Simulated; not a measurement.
Energy ranking of Si5P2 structures

These are results of DFT PBE, scalar-relativistic, plane waves, PAW, not measurements. Settings: cutoff 420 eV, Γ-centred meshes spaced at most about 0.3 Å⁻¹, and about 0.25 Å⁻¹ or finer for metals (2π included), Gaussian smearing. No spin polarisation.

Formation energies are uncorrected and refer to the elements' standard structures at the same level. The references include black phosphorus.

Temperature and zero-point effects are left out. Only the structures computed here compete, so a lower one can exist. For metals, differences of a few meV/atom aren't resolved. No dispersion correction is applied, so the spacing and binding between layers, chains or molecules are poorly described (P-3m1 at 22.3 Å³/atom), and this can change margins and order among such cells. Kohn–Sham gaps at this level usually fall short of measured ones. The reference form of P is held partly by dispersion forces, which this level lacks.

Invented guesses were relaxed alike, and ends that match in structure were merged. ΔE counts from the first row. Coordination counts Si atoms around P (those within 1.25 times the shortest such distance or 1.15 times the sum of covalent radii; a plus sign parts nearer from farther groups).

```csv
#,reached from,type and space group,atoms,Å³/atom,coordination,ΔE (meV/atom),gap on mesh (eV)
1,a cell proposed by chemical analogy,P-3m1 (No. 164),14,22.3,P 3,0,0.65
2,a cell proposed by chemical analogy,R-3m (No. 166),7,19.1,P 1+3,44,0.00
3,a cell proposed by chemical analogy,P-3m1 (No. 164),7,19.2,P 4,52,0.00
4,a cell proposed by chemical analogy,Cmm2 (No. 35),7,19.8,P 3,101,0.27
```

The lowest: Space group P-3m1 (No. 164), trigonal, a = 3.686 Å, c = 26.481 Å. Si on its first site has 3 P at 2.33 Å and 1 Si at 2.35 Å; around Si on its second site lie 4 Si at 2.30–2.35 Å; Si on its third site has 3 P at 2.33 Å and 1 Si at 2.35 Å; Si on its fourth site has 4 Si at 2.30–2.36 Å; around P on its first site lie 3 Si at 2.33 Å; 2 more sites not described. Its energy over the elements is −0.039 eV/atom. Whether it is stable depends on the other phases of the system, which aren't compared here. An observed structure of this formula, if there is one, may be missing.

```cif
data_structure
_symmetry_space_group_name_H-M 'P 1'
_symmetry_Int_Tables_number 1
_cell_length_a 3.6865
_cell_length_b 3.6865
_cell_length_c 26.4805
_cell_angle_alpha 90.000
_cell_angle_beta 90.000
_cell_angle_gamma 120.000
_cell_volume 311.66
loop_
_atom_site_label
_atom_site_type_symbol
_atom_site_fract_x
_atom_site_fract_y
_atom_site_fract_z
_atom_site_occupancy
Si1 Si 0.66667 0.33333 0.89479 1
Si2 Si 0.33333 0.66667 0.10521 1
Si3 Si 0.33333 0.66667 0.01639 1
Si4 Si 0.66667 0.33333 0.98361 1
Si5 Si 0.66667 0.33333 0.33379 1
Si6 Si 0.00000 0.00000 0.45542 1
Si7 Si 0.66667 0.33333 0.42262 1
Si8 Si 0.33333 0.66667 0.66621 1
Si9 Si 0.00000 0.00000 0.54458 1
Si10 Si 0.33333 0.66667 0.57738 1
P1 P 0.00000 0.00000 0.85859 1
P2 P 0.00000 0.00000 0.14141 1
P3 P 0.33333 0.66667 0.29754 1
P4 P 0.66667 0.33333 0.70246 1
```

The second: Space group R-3m (No. 166), trigonal, a = 3.778 Å, c = 32.521 Å. Si on a site of symmetry 3m is surrounded by 1 P at 2.26 Å and 3 Si at 2.33 Å; Si on a second site of symmetry 3m is surrounded by 4 Si at 2.33–2.37 Å; Si on a site of symmetry -3m is surrounded by 6 P at 2.47 Å; P has 1 Si at 2.26 Å and 3 Si at 2.47 Å. Counting Si atoms around P, the first has P 3 and the second has P 1+3. The first and the second both hold Si–Si nets. Cells relaxed within their symmetry can be saddle points. Some structure types and database cells were kept out of the candidates from the start, so a known form may be missing.
